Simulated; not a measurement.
The elements of this relaxed trial crystal are hidden behind letters.

```
lattice vectors (Å)
  -3.0610    3.0610    6.1139
   3.0610   -3.0610    6.1139
   3.0610    3.0610   -6.1139
fractional positions
X 0.0000 0.0000 0.0000
Z 0.7500 0.2500 0.5000
Z 0.2500 0.7500 0.5000
Z 0.5000 0.5000 0.0000
Q 0.5000 0.0000 0.5000
Q 0.0000 0.5000 0.5000
Q 0.2567 0.2567 0.0000
Q 0.7433 0.7433 0.0000
```

Method: DFT PBE, scalar-relativistic, plane waves, PAW. Settings of the last relaxation (8-atom cell): 420 eV, 10×10×10 k points, Gaussian smearing of 0.10 eV, no spin polarisation.

* Space group: I4/mmm (No. 139)
* Conventional cell: a = 6.122 Å, c = 12.228 Å
* Volume per atom: 28.64 Å³
* Density: 6.14 g/cm³
* Formation energy: −0.11 eV/atom
* Gap on the 10×10×10 mesh of the 8-atom cell: 0 eV (the bands meet within 0.015 eV)

Energies are uncorrected and count from the elements' standard states at the same level.

Q: X is a p-block element of period 5, Z is a p-block element of period 4 and Q is a p-block element of period 5. Which elements are they?

A: X = Sn, Z = Ge, Q = Te, so the formula is SnGe3Te4. Density times volume gives a mean mass of 6.14 × 28.64/1.6605 = 105.9 u per atom, and this set has 105.9 u. Sn is surrounded by 6 Te at 3.06–3.14 Å; Ge on a site of symmetry -4m2 has 6 Te at 3.06 Å; Te on a site of symmetry mmm has 4 Ge at 3.06 Å and 2 Sn at 3.06 Å; 2 more sites not described. Other sets within the hints have nearly the same mass, so mass alone doesn't settle it; this one was computed.

These runs have no spin–orbit coupling, which can matter for Te. The zero gap may come from the functional, which often closes small gaps, or the cell may be a true semimetal. A structure relaxed within its symmetry needn't be a true minimum. Another cell of SnGe3Te4 relaxed alike, in Cm, lies 23 meV/atom lower, so this cell isn't the stable form at this level.

Wall time of the runs with 8 atoms in the input, where recorded: PBE single point, 33 s; PBE cell relaxation (3 runs), 2.3 to 26 min each. They ran on one thread of Intel Xeon at 2.5 GHz (Skylake/Cascade Lake). Launch command: `dft run input.yaml --threads 1 --pin off --max-ram 2560MiB --backend cpu --events-out ev --progress --plain --runs-dir out`. This isn't a like-for-like benchmark. The hosts were shared, and the program was a development build.
